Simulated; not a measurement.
**Calculated with an electronic-structure code: Sb2Ru, single run**

Input:

```yaml
crystal:
  lattice:
    - [5.83264, 0.0, 0.0]
    - [0.0, 6.585871, 0.0]
    - [0.0, 0.0, 3.171138]
  atoms:
    - { symbol: Ru, position: [0.0, 0.0, 0.0] }
    - { symbol: Ru, position: [0.5, 0.5, 0.5] }
    - { symbol: Sb, position: [0.1763, 0.3624, 0.0] }
    - { symbol: Sb, position: [0.8237, 0.6376, 0.0] }
    - { symbol: Sb, position: [0.6763, 0.1376, 0.5] }
    - { symbol: Sb, position: [0.3237, 0.8624, 0.5] }
  symmetry: { tolerance: 0.0003 }
kpoints:
  mp_grid: { grid: [3, 3, 6], shift: [0, 0, 0] }
magnetization:
  noncollinear: true
  spin_orbit: true
scf:
  occupations: { method: fermi_dirac }
  mixing: { algorithm: broyden, beta: 0.1, ndim: 2 }
hamiltonian:
  pseudopotentials: { kind: paw_fr }
  xc: pbe
basis:
  ecutwfc: "58.8 Ry"
output:
  forces: true
  stress: true
  eigenvalues: true
  write_density: true
  write_potential: true
  elf: true
  volumetric_format: npy
```

The command:

```bash
dft run input.yaml --threads 1 --pin off --max-ram 2560MiB --backend cpu --events-out ev --progress --plain --runs-dir out
```

Origin of the cell: a known structure type with other elements, at an estimated volume, so it need not be a known compound.

The smearing width isn't typed, so it takes its default of 0.1 eV.

Output (shortened):

```
Pseudopotentials: kind: paw_fr
Pseudopotential: Ru, paw_fr, valence charge 16, recommended cutoff 420 eV (normal), Ru.paw#standard-fr
Pseudopotential: Sb, paw_fr, valence charge 15, recommended cutoff 420 eV (normal), Sb.paw#standard-fr
Functional definition: PBE
  exchange = pbe_x(kappa = kappa, mu = beta*pi^2/3)
  correlation = pbe_c(beta = beta)
non-collinear run that drives no moment, with spin-orbit: no starting moment large enough to seed its density (crystal.atoms[].spin), no starting occupations that ask for one, no magnetisatio […]
Crystal: 6 atoms, lattice volume = 121.813 Å³
Basis set: ecut = 800.014756 eV, 6251 PW (Γ), exchange–correlation on 108×128×60 points (8 copies of the dense FFT grid, shifted against one another)
Bands: 112, of which v1, the nominal top of the filled ones, is band 92 counted from 1 (91 counted from 0)
Symmetry: 8 space group operations + 8 with time reversal
Magnetic group: BNS 58.394 (UNI 492), of the structure as read, at distance tolerance 1.5e-3 Å
[… 6 lines left out …]
Initial density: superposition of atomic densities (chi_scale 0.1, normalization cell, long waves kept (reshape's long-wave potential 0.00 eV rms))
Functional: x = pbe(κ = 0.804, μ = 0.219515), c = pbe(β = 0.066725)
SCF iter   1: F=—  HF=-37710.154982 eV  Δρ=6.79e-2  dr2=5.05e0  dr2_m=0.00e0 (ungated)  |M|=0.00e0 ∫|m|=0.00e0 μB  defer=26
SCF iter   2: F=—  HF=-37709.758275 eV  Δρ=5.45e-2  dr2=2.88e0  dr2_m=0.00e0 (ungated)  |M|=0.00e0 ∫|m|=0.00e0 μB  defer=44  κ⁻¹=1.0e0(r=1)
SCF iter   3: F=—  HF=-37709.321326 eV  Δρ=2.91e-2  dr2=8.50e-1  dr2_m=0.00e0 (ungated)  |M|=0.00e0 ∫|m|=0.00e0 μB  defer=44  κ⁻¹=1.5e-3(r=2)
SCF iter   4: F=—  HF=-37709.139041 eV  Δρ=1.41e-2  dr2=2.04e-1  dr2_m=0.00e0 (ungated)  |M|=0.00e0 ∫|m|=0.00e0 μB  defer=96  κ⁻¹=2.4e-1(r=2)
SCF iter   5: F=—  HF=-37709.112484 eV  Δρ=5.08e-3  dr2=1.86e-2  dr2_m=0.00e0 (ungated)  |M|=0.00e0 ∫|m|=0.00e0 μB  defer=96  κ⁻¹=3.1e-1(r=2)
SCF iter   6: F=—  HF=-37709.111625 eV  Δρ=4.52e-3  dr2=1.50e-2  dr2_m=0.00e0 (ungated)  |M|=0.00e0 ∫|m|=0.00e0 μB  defer=96  κ⁻¹=1.1e-3(r=2)
SCF iter   7: F=—  HF=-37709.109835 eV  Δρ=1.16e-3  dr2=9.18e-4  dr2_m=0.00e0 (ungated)  |M|=0.00e0 ∫|m|=0.00e0 μB  defer=96  κ⁻¹=5.4e-3(r=2)
SCF iter   8: F=—  HF=-37709.109816 eV  Δρ=1.10e-3  dr2=6.71e-4  dr2_m=0.00e0 (ungated)  |M|=0.00e0 ∫|m|=0.00e0 μB  defer=96  κ⁻¹=1.0e-2(r=2)
SCF iter   9: F=—  HF=-37709.109831 eV  Δρ=1.00e-3  dr2=5.30e-4  dr2_m=0.00e0 (ungated)  |M|=0.00e0 ∫|m|=0.00e0 μB  defer=96  κ⁻¹=5.6e-2(r=2)
SCF iter  10: F=—  HF=-37709.109876 eV  Δρ=5.61e-4  dr2=1.50e-4  dr2_m=0.00e0 (ungated)  |M|=0.00e0 ∫|m|=0.00e0 μB  defer=96  κ⁻¹=2.8e-2(r=2)
SCF iter  11: F=—  HF=-37709.109875 eV  Δρ=5.01e-4  dr2=1.20e-4  dr2_m=0.00e0 (ungated)  |M|=0.00e0 ∫|m|=0.00e0 μB  defer=96  κ⁻¹=4.6e-3(r=2)
SCF iter  12: F=—  HF=-37709.109859 eV  Δρ=5.22e-5  dr2=2.25e-6  dr2_m=0.00e0 (ungated)  |M|=0.00e0 ∫|m|=0.00e0 μB  defer=96  κ⁻¹=5.7e-3(r=2)
SCF iter  13: F=—  HF=-37709.109955 eV  Δρ=4.26e-5  dr2=1.61e-6  dr2_m=0.00e0 (ungated)  |M|=0.00e0 ∫|m|=0.00e0 μB  defer=96  κ⁻¹=1.1e-3(r=2)
SCF iter  14: F=—  HF=-37709.109955 eV  Δρ=3.05e-5  dr2=1.01e-6  dr2_m=0.00e0 (ungated)  |M|=0.00e0 ∫|m|=0.00e0 μB  defer=96  κ⁻¹=5.9e-3(r=2)
SCF iter  15: F=—  HF=-37709.109956 eV  Δρ=2.57e-5  dr2=6.07e-7  dr2_m=0.00e0 (ungated)  |M|=0.00e0 ∫|m|=0.00e0 μB  defer=96  κ⁻¹=9.1e-1(r=2)
SCF iter  16: F=—  HF=-37709.109956 eV  Δρ=2.22e-5  dr2=4.97e-7  dr2_m=0.00e0 (ungated)  |M|=0.00e0 ∫|m|=0.00e0 μB  defer=96  κ⁻¹=2.5e-2(r=2)
SCF iter  17: F=—  HF=-37709.109956 eV  Δρ=1.76e-5  dr2=2.52e-7  dr2_m=0.00e0 (ungated)  |M|=0.00e0 ∫|m|=0.00e0 μB  defer=96  κ⁻¹=3.7e-2(r=2)
SCF iter  18: F=—  HF=-37709.109956 eV  Δρ=1.71e-5  dr2=1.74e-7  dr2_m=0.00e0 (ungated)  |M|=0.00e0 ∫|m|=0.00e0 μB  defer=96  κ⁻¹=1.3e-1(r=2)
SCF iter  19: F=—  HF=-37709.109956 eV  Δρ=1.55e-5  dr2=1.33e-7  dr2_m=0.00e0 (ungated)  |M|=0.00e0 ∫|m|=0.00e0 μB  defer=96  κ⁻¹=9.6e-2(r=2)
SCF iter  20: F=-37709.109956 eV  HF=-37709.109956 eV  Δρ=1.16e-5  dr2=8.34e-8  dr2_m=0.00e0 (ungated)  |M|=0.00e0 ∫|m|=0.00e0 μB
SCF 1 converged in 20 iterations: F = -37709.109956 eV  dr2 = 8.34e-8
SCF converged after 20 iterations
Stability not checked: this state was not tested for a lower state beside it, because the mixer in use, unlike msr1, does not test its closes by its own steps (another_mixer; see scf.mixing.algorithm and scf.lower_state_search)
Magnetization: |M| = 0.0000 μB,  M = (+0.0000, +0.0000, +0.0000) μB
Absolute magnetization: 0.0000 μB (∫|m|)
  site 0: m = (+0.0000, +0.0000, +0.0000) μB, |m| = 0.0000 μB  (R = 1.07 Å)
  site 1: m = (+0.0000, +0.0000, +0.0000) μB, |m| = 0.0000 μB  (R = 1.07 Å)
  site 2: m = (+0.0000, +0.0000, +0.0000) μB, |m| = 0.0000 μB  (R = 1.07 Å)
  site 3: m = (+0.0000, +0.0000, +0.0000) μB, |m| = 0.0000 μB  (R = 1.07 Å)
  site 4: m = (+0.0000, +0.0000, +0.0000) μB, |m| = 0.0000 μB  (R = 1.07 Å)
  site 5: m = (+0.0000, +0.0000, +0.0000) μB, |m| = 0.0000 μB  (R = 1.07 Å)
Free energy (F): -37709.109956 eV
Harris-Foulkes:  -37709.109956 eV  (|F-HF|=1.02e-8)
Internal energy: -37709.082762 eV  (E = F + TS)
E sigma→0 (E₀):  -37709.096359 eV
Entropy (-TS):   -0.027194 eV (-4.532 meV/atom)
Fermi energy:    15.349485 eV
--- Per-component energies (eV) ---
  E_band       = -684.749877
  E_kinetic    = 1874.179918
  E_local      = -8800.872115  (includes V_loc(G=0)·N_el)
  E_nonlocal   = 2147.887295
  E_hartree    = 3702.679082
  E_xc         = -941.282440
  E_vxc        = -872.129013  (∫ρ·V_xc dr)
  E_paw        = -25246.878916  (= ΣΔE_a)
  E_vpaw       = -2439.174342  (= ΣTr[D̂ρ^β])
  E_aug_tail   = 0.000099  (compensation charges beyond the density's cutoff)
  E_ewald      = -10444.795687
  E_smearing   = -0.027194  (= −TS)
  Σ components = -37709.109956   (vs F -37709.109956, Δ=0.00e0)
--- Forces (eV/Å), atoms counted from 1 ---
  atom   1  Ru    -0.000000    -0.000000     0.000000
  atom   2  Ru    -0.000000     0.000000     0.000000
  atom   3  Sb     0.478762    -0.578706    -0.000000
  atom   4  Sb    -0.478762     0.578706     0.000000
  atom   5  Sb     0.478762     0.578706     0.000000
  atom   6  Sb    -0.478762    -0.578706    -0.000000
  max |Σ_I F_I| component: 1.67e-16 eV/Å
--- Stress (GPa, compression-positive) ---
       12.942694       0.000000       0.000000
        0.000000      11.576678       0.000000
        0.000000       0.000000       7.421363
  P = ⅓ Tr σ = 10.6469 GPa (106.469 kbar)
```

Caveats: no moments, though an odd count or open d shells may carry them; the k mesh is coarse if the cell is a metal.

It ran for 2 min on 1 thread of Intel(R) Xeon(R) Platinum 8488C (Sapphire Rapids) (shared host), peak memory 1.4 GiB, from the program's own first density.
